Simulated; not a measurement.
Level of theory: DFT PBE, scalar-relativistic, plane waves, PAW. All cells share a 420 eV cutoff and Γ-centred k meshes spaced about 0.3 Å⁻¹ or finer (0.25 for metals, 2π included). No spin polarisation in the final relaxations.

These are static total energies at zero pressure. All come from trial cells, and lower structures may exist.

Problem. Which of these relaxed structures of Pd3PtSe4 is the lowest in energy?
A.

```
CELL_PARAMETERS angstrom
3.72497 -3.72594 0.00000
3.72497 3.72594 0.00000
0.00000 0.00000 6.47044
ATOMIC_POSITIONS crystal
Pd 0.00000 0.50000 0.50000
Pd 0.50000 0.00000 0.50000
Pd 0.50000 0.50000 0.00000
Pt 0.00000 0.00000 0.00000
Se 0.75064 0.24936 0.24867
Se 0.24936 0.75064 0.24867
Se 0.75064 0.24936 0.75133
Se 0.24936 0.75064 0.75133
```

B.

```
CELL_PARAMETERS angstrom
5.28791 0.00000 0.00000
0.00000 5.28791 0.00000
0.00000 0.00000 5.28791
ATOMIC_POSITIONS crystal
Pd 0.00000 0.50000 0.50000
Pd 0.50000 0.00000 0.50000
Pd 0.50000 0.50000 0.00000
Pt 0.00000 0.00000 0.00000
Se 0.50000 0.00000 0.00000
Se 0.50000 0.50000 0.50000
Se 0.00000 0.00000 0.50000
Se 0.00000 0.50000 0.00000
```

C.

```
CELL_PARAMETERS angstrom
3.73743 0.00000 0.00000
0.00000 5.30889 0.00000
0.00000 0.00000 7.48308
ATOMIC_POSITIONS crystal
Pd 0.50000 0.50000 0.25123
Pd 0.00000 0.00000 0.50000
Pd 0.50000 0.50000 0.74877
Pt 0.00000 0.00000 0.00000
Se 0.00000 0.50000 0.50000
Se 0.50000 0.00000 0.76241
Se 0.00000 0.50000 0.00000
Se 0.50000 0.00000 0.23759
```

D.

```
CELL_PARAMETERS angstrom
6.84222 0.00000 0.00000
0.00000 6.84222 0.00000
0.00000 0.00000 7.02275
ATOMIC_POSITIONS crystal
Pd 0.25874 0.53190 0.50000
Pd 0.74126 0.46810 0.50000
Pd 0.53190 0.74126 0.00000
Pd 0.46810 0.25874 0.00000
Pd 0.00000 0.00000 0.75000
Pd 0.00000 0.00000 0.25000
Pt 0.00000 0.50000 0.00000
Pt 0.50000 0.00000 0.50000
Se 0.19236 0.30887 0.77236
Se 0.19236 0.30887 0.22764
Se 0.80764 0.69113 0.22764
Se 0.80764 0.69113 0.77236
Se 0.30887 0.80764 0.27236
Se 0.30887 0.80764 0.72764
Se 0.69113 0.19236 0.72764
Se 0.69113 0.19236 0.27236
```

Solution. D. It has space group P4_2/m (No. 84); the next, A, with space group Cmmm (No. 65), lies 18 meV/atom higher. Counting Se atoms around Pd and Pt (those within 1.25 times the shortest such distance or 1.15 times the sum of covalent radii), the lowest and the next both have Pd 4, Pt 4.

Spin–orbit coupling, which can matter for Pt, is left out. With atoms moved at random, P4_2/m and Cmmm came back. Without a clear test, and held by symmetry: Pmmm and Pm-3m. Some candidate types were left out of the draw beforehand, so a known form may be missing.

Time and hardware: 8 of the runs behind this (PBE cell relaxation; inputs of 8 to 16 atoms) took 6.3 s to 4.1 min of wall time each (median 38 s), on one thread of AMD EPYC 9R45 (Zen 5). Launch command: `dft run input.yaml --threads 1 --pin off --max-ram 2560MiB --backend cpu --events-out ev --progress --plain --runs-dir out`. The hosts were shared, and the program was a development build.
